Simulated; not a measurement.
## Trial structures of Si3Sn: starts and ends

All numbers below come from an electronic-structure code, DFT PBE, scalar-relativistic, plane waves, PAW. Settings: cutoff 420 eV, Γ-centred meshes spaced at most about 0.3 Å⁻¹, and about 0.25 Å⁻¹ or finer for metals (2π included), Gaussian smearing. No spin polarisation in the final relaxations.

Each guess was relaxed in cell and atoms at zero pressure, within the symmetry of its start. All energies are static (0 K, no zero-point motion). Coordination counts Si atoms around Sn (those within 1.25 times the shortest such distance or 1.15 times the sum of covalent radii; a plus sign parts nearer from farther groups; the shortest distance is added where it is long for a bond). For orderings, «n of Z unlike» gives the unlike atoms among the Z nearest shared sites at the start, averaged over those sites.

```
guess                             made from  start group  V start (Å³/atom)  end group  V end (Å³/atom)  coordination at the end  gap on mesh (eV)  E over the lowest end (meV/atom)
    1  Si/Sn on fcc sites, 6.0 of 12 unlike        Pm-3m               18.4          ?                ?                        ?                 ?                                 ?
    2  Si/Sn on fcc sites, 4.0 of 12 unlike       P4/mmm               18.4     P4/mmm             18.3         Sn 10 from 3.1 Å                 0                                60
    3  Si/Sn on hcp sites, 3.0 of 12 unlike        P-6m2               18.4      P-6m2             19.7        Sn 6+2 from 3.0 Å                 0                                 0
    4         Si/Sn ordered on a cell of Sn       P4/mmm               18.4     P4/mmm             18.6                   Sn 4+8                 0                               248
    5  Si/Sn on fcc sites, 5.0 of 12 unlike         Cmmm               18.4       Cmmm             18.4                  Sn 10+2                 0                               227
```

Guess 1 as it starts:

```
CELL_PARAMETERS angstrom
4.19189 0.00000 0.00000
0.00000 4.19189 0.00000
0.00000 0.00000 4.19189
ATOMIC_POSITIONS crystal
Si 0.50000 0.00000 0.50000
Si 0.00000 0.50000 0.50000
Si 0.50000 0.50000 0.00000
Sn 0.00000 0.00000 0.00000
```

Q: Fill in the missing row: what does this guess relax into, and where does it rank?

A: It ends in the Cu3Au (L1_2) type, space group Pm-3m (No. 221), with a = 4.204 Å, 18.6 Å³/atom and no gap. It lies 258 meV/atom over the lowest end, above guess 4 and so the highest of the set. Counting Si atoms around Sn, this end has Sn 12 from 3.0 Å and the lowest (guess 3) has Sn 6+2 from 3.0 Å.

```
Si Sn
1.0
     4.20354    0.00000    0.00000
     0.00000    4.20354    0.00000
     0.00000    0.00000    4.20354
Si Sn
3 1
Direct
  0.50000 0.00000 0.50000
  0.00000 0.50000 0.50000
  0.50000 0.50000 0.00000
  0.00000 0.00000 0.00000
```

Formation energies are uncorrected and refer to the elements' standard structures at the same level. The references include grey tin.

Q: Is the lowest end bound against the elements?

A: No: its formation energy is +0.37 eV/atom. The separate elements lie lower, so it is unstable against them.

For metals, differences of a few meV/atom aren't resolved. Cells relaxed within their symmetry can be saddle points. A lower structure may well exist outside this small set. Some structure types and database cells were kept out of the candidates from the start, so a known form may be missing.

Run times: 5 of the runs behind this (PBE cell relaxation; inputs of 4 atoms) needed 34 s to 6 min of wall time each (median 1.8 min), on one thread of Intel Xeon Platinum 8259CL (Skylake/Cascade Lake). Launch command: `dft run input.yaml --threads 1 --pin off --max-ram 2560MiB --backend cpu --events-out ev --progress --plain --runs-dir out`. The hosts were shared with other jobs. The program was a development build.
